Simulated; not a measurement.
**Na$_{3}$PaF$_{8}$ in the program, relaxation**

The input file (plane waves):

```yaml
crystal:
  lattice:
    - [0.03862664, 5.81445129, 0.05192958]
    - [5.56202336, 0.03862664, -0.07408287]
    - [2.87417184, 2.87477588, -5.56024781]
  atoms:
    - { symbol: Pa, position: [0.961352, 0.985899, 0.016593] }
    - { symbol: Na, position: [0.26017, 0.750761, 0.501315] }
    - { symbol: Na, position: [0.785142, 0.284842, 0.485423] }
    - { symbol: Na, position: [0.542903, 0.527841, 0.986053] }
    - { symbol: F, position: [0.310028, 0.323411, 0.780826] }
    - { symbol: F, position: [0.316939, 0.865281, 0.777717] }
    - { symbol: F, position: [0.915768, 0.927724, 0.704358] }
    - { symbol: F, position: [0.845806, 0.3832, 0.787322] }
    - { symbol: F, position: [0.678702, 0.088462, 0.253829] }
    - { symbol: F, position: [0.648979, 0.655309, 0.226079] }
    - { symbol: F, position: [0.150262, 0.583055, 0.235012] }
    - { symbol: F, position: [0.088485, 0.084744, 0.287954] }
kpoints:
  mp_grid: { grid: [4, 4, 3], shift: [0.5, 0.5, 0.0] }
magnetization:
  spin_polarized: false
scf:
  occupations: { method: fermi_dirac }
  lower_state_search: "off"
hamiltonian:
  pseudopotentials: { kind: paw }
  xc: r2scan
basis:
  ecutwfc: 500
  fft_grid_basis: typed
relax:
  max_steps: 80
  cell: { p_target: 0.0 }
  f_tol: 0.03
output:
  forces: true
  stress: true
  eigenvalues: true
  populations: true
  elf: true
  write_potential: true
  volumetric_format: npy
  dos:
    e_range: [-12, 8]
    de: 0.05
    projected: { site_lists: { F: [F], Na: [Na], Pa: [Pa] } }
  bader: false
checkpoint:
  read: saved_state
```

Run with:

```bash
dft run input.yaml --threads 2 --pin off --max-ram 3584MiB --backend cpu --events-out ev --progress --plain --runs-dir out
```

Origin of the cell: a known structure type with other elements, at an estimated volume, so it need not be a known compound.

The smearing width isn't typed, so it takes its default of 0.1 eV.

The saved state is a converged single point of the same cell.

Steps («new basis» is an SCF on plane waves selected anew at the same cell):

```csv
step,ΔF (meV/atom),max force component (eV/Å),P (GPa),volume (Å³),SCF iterations,step was
1,0.0,4.273,-6.84,179.41,8,accepted
2,-160.9,1.005,0.72,169.21,8,accepted
3,-209.3,0.156,-0.99,163.46,9,accepted
4,-213.3,0.221,0.98,156.55,8,accepted
5,-215.5,0.032,-0.07,158.87,8,accepted
6,-215.6,0.007,0.02,158.88,6,accepted
7,-214.2,0.008,0.06,158.88,8,new basis
8,-214.2,0.001,0.00,159.01,7,accepted
9,-214.2,0.001,0.00,159.01,5,new basis
```

Step 1, with forces in eV/Å:

```xyz
12
Lattice="0.039 5.814 0.052 5.562 0.039 -0.074 2.874 2.875 -5.560" Properties=species:S:1:pos:R:3:forces:R:3 pbc="T T T" step=1
Pa    5.568    5.676   -0.115    0.283    4.273    3.415
Na    5.627    2.983   -2.830    0.096   -0.448   -0.236
Na    3.010    5.972   -2.679   -0.421    0.127   -0.312
Na    5.791    6.012   -5.494    0.187   -0.917   -0.080
F     4.055    4.060   -4.349   -0.367   -0.751   -0.676
F     7.060    4.112   -4.372    0.654   -0.698   -0.715
F     7.220    7.385   -3.938    1.135    0.446   -2.723
F     4.427    7.196   -4.362   -1.435    0.844   -0.589
F     1.248    4.679   -1.383    0.469   -0.840   -0.299
F     4.320    4.449   -1.272   -0.561   -0.053   -0.183
F     3.924    1.572   -1.342    1.635   -1.159    0.335
F     1.302    1.346   -1.603   -1.675   -0.823    2.063
```

Step 2, with forces in eV/Å:

```xyz
12
Lattice="0.067 5.681 0.067 5.475 0.065 -0.029 2.800 2.808 -5.423" Properties=species:S:1:pos:R:3:forces:R:3 pbc="T T T" step=2
Pa    5.520    5.740    0.023   -0.402   -0.177   -1.005
Na    5.536    2.894   -2.741   -0.014   -0.163    0.091
Na    2.933    5.850   -2.608   -0.232   -0.116   -0.045
Na    5.679    5.823   -5.332    0.112   -0.326   -0.222
F     3.996    3.982   -4.226    0.946    0.890    0.859
F     6.963    4.030   -4.236   -0.506    0.773    0.684
F     7.178    7.264   -3.963    0.060   -0.186   -0.530
F     4.269    7.084   -4.280   -0.322    0.271    0.413
F     1.234    4.543   -1.304    0.638   -0.865   -0.616
F     4.267    4.419   -1.165   -0.595   -0.100   -0.315
F     3.990    1.452   -1.261    0.698   -0.366    0.040
F     1.162    1.260   -1.430   -0.382    0.365    0.646
```

Step 3, with forces in eV/Å:

```xyz
12
Lattice="0.102 5.487 0.123 5.468 0.095 0.054 2.731 2.675 -5.365" Properties=species:S:1:pos:R:3:forces:R:3 pbc="T T T" step=3
Pa    5.558    5.589    0.159   -0.061   -0.066   -0.109
Na    5.472    2.807   -2.640   -0.020   -0.007    0.031
Na    2.858    5.545   -2.543   -0.047   -0.114   -0.065
Na    5.519    5.521   -5.299    0.028   -0.121   -0.033
F     3.986    3.910   -4.073    0.075    0.147    0.058
F     6.916    4.024   -4.048   -0.058    0.087    0.007
F     7.053    6.959   -3.926    0.000    0.033   -0.073
F     4.151    6.855   -4.047   -0.115    0.091    0.045
F     1.349    4.272   -1.223    0.064   -0.052   -0.033
F     4.280    4.295   -1.124   -0.004   -0.004    0.014
F     4.120    1.361   -1.237    0.156   -0.019    0.054
F     1.229    1.332   -1.270   -0.016    0.027    0.106
```

Step 4, with forces in eV/Å:

```xyz
12
Lattice="0.062 5.373 0.082 5.406 0.058 0.050 2.684 2.639 -5.326" Properties=species:S:1:pos:R:3:forces:R:3 pbc="T T T" step=4
Pa    5.460    5.444    0.116    0.008   -0.221    0.044
Na    5.382    2.749   -2.624    0.040   -0.053   -0.010
Na    2.768    5.372   -2.585   -0.036   -0.011   -0.061
Na    5.398    5.368   -5.306    0.040   -0.008    0.049
F     3.938    3.894   -4.026    0.030    0.055    0.018
F     6.807    3.971   -4.025   -0.030    0.023    0.019
F     6.885    6.789   -3.959   -0.032    0.050    0.038
F     4.032    6.730   -4.020   -0.028    0.071    0.007
F     1.332    4.153   -1.244   -0.027    0.016    0.011
F     4.195    4.154   -1.175    0.012   -0.008    0.027
F     4.106    1.308   -1.245   -0.037    0.076   -0.059
F     1.250    1.333   -1.234    0.059    0.010   -0.082
```

Step 5, with forces in eV/Å:

```xyz
12
Lattice="0.020 5.422 0.023 5.421 0.018 0.015 2.705 2.698 -5.386" Properties=species:S:1:pos:R:3:forces:R:3 pbc="T T T" step=5
Pa    5.431    5.451    0.020    0.010    0.000   -0.032
Na    5.409    2.730   -2.696    0.003    0.012    0.007
Na    2.722    5.427   -2.690   -0.007   -0.003   -0.002
Na    5.415    5.430   -5.382    0.002   -0.003   -0.014
F     3.973    3.975   -4.116   -0.014   -0.007   -0.012
F     6.847    4.012   -4.125   -0.002    0.001    0.007
F     6.863    6.883   -4.087    0.009   -0.002   -0.012
F     3.996    6.850   -4.120   -0.017    0.004   -0.008
F     1.284    4.171   -1.286   -0.017    0.005    0.026
F     4.157    4.164   -1.250    0.017    0.012    0.020
F     4.130    1.290   -1.288    0.024   -0.010    0.020
F     1.263    1.301   -1.276   -0.007   -0.009    0.002
```

Step 9, with forces in eV/Å:

```xyz
12
Lattice="0.000 5.422 0.000 5.422 0.000 0.000 2.711 2.711 -5.408" Properties=species:S:1:pos:R:3:forces:R:3 pbc="T T T" step=9
Pa    5.414    5.434   -0.019    0.000    0.000    0.000
Na    5.414    2.723   -2.723    0.000    0.000    0.000
Na    2.703    5.434   -2.723    0.000    0.000    0.000
Na    5.414    5.434   -5.427    0.000    0.000    0.000
F     3.978    3.995   -4.152    0.000    0.001    0.000
F     6.851    4.000   -4.154    0.000    0.000    0.000
F     6.850    6.873   -4.151    0.000   -0.001   -0.001
F     3.978    6.868   -4.154    0.000    0.001    0.000
F     1.267    4.161   -1.295    0.000    0.000    0.000
F     4.140    4.158   -1.291    0.000    0.000    0.000
F     4.139    1.285   -1.295    0.000    0.001    0.001
F     1.266    1.288   -1.292    0.000   -0.001    0.000
```

```
Free energy lowered by                                                                 : 214.2 meV/atom
Volume change                                                                          : -11.37 %
Final pressure                                                                         : 0.00 GPa
Relaxation steps listed                                                                : 9
Formation energy (elements under the same functional, gases as molecules, uncorrected) : -3.610 eV/atom
Gap on the mesh                                                                        : 5.02 eV
```

Caveats: no spin-orbit coupling, though heavy elements are present.

It ran for 120 s of wall time on 2 CPU thread(s) of a shared host, from a saved density.
